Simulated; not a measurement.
The elements of this relaxed trial crystal are hidden behind letters.

```
lattice vectors (Å)
  -1.9343    5.8811    2.8358
   1.9343   -5.8811    2.8358
   1.9343    5.8811   -2.8358
fractional positions
X 0.9901 0.9901 0.0000
Z 0.6524 0.9930 0.6594
Z 0.3335 0.9930 0.3406
Q 0.1880 0.6880 0.5000
Q 0.6349 0.7830 0.8519
Q 0.9311 0.7830 0.1481
```

Method: DFT PBE, scalar-relativistic, plane waves, PAW. Settings of the last relaxation (6-atom cell): 420 eV, 8×8×8 k points, Gaussian smearing of 0.02 eV, no spin polarisation.

- Space group: Imm2 (No. 44)
- Conventional cell: a = 3.869 Å, b = 11.762 Å, c = 5.672 Å
- Volume per atom: 21.51 Å³
- Density: 4.25 g/cm³
- Energy over the elements: −0.739 eV/atom
- Gap on the 8×8×8 mesh of the 6-atom cell: 1.67 eV

Energies are uncorrected and count from the elements' standard states at the same level.

**Question.** X is an s-block element of period 2, Z is a d-block element of period 5 and Q is a p-block element of period 3. Which elements are they?

**Answer.** X = Be, Z = Cd, Q = S, so the formula is BeCd2S3. Density times volume gives a mean mass of 4.25 × 21.51/1.6605 = 55.1 u per atom, and this set has 55.0 u. Be is surrounded by 2 S at 2.10 Å and 2 S at 2.24 Å; Cd is surrounded by 4 S at 2.54–2.56 Å; S on a site of symmetry mm2 has 2 Be at 2.24 Å and 2 Cd at 2.55 Å; 1 more site not described. Other sets within the hints have nearly the same mass, so mass alone doesn't settle it; this one was computed.

Kohn–Sham gaps at this level usually fall short of measured ones. A later test with randomly moved atoms came back to the same energy, though modes that don't fit the test's cell weren't probed. Another cell of the same search, in Cmc2_1, lies 29 meV/atom lower, so this cell isn't the stable form at this level.

Timing: 3 of the runs behind this (PBE cell relaxation; inputs of 6 to 12 atoms) needed 32 s to 4.8 min of wall time each, on one thread of Intel Xeon at 2.7 GHz. Launch command: `dft run input.yaml --threads 1 --pin off --max-ram 2560MiB --backend cpu --events-out ev --progress --plain --runs-dir out`. The hosts were shared with other jobs. The program was a development build.
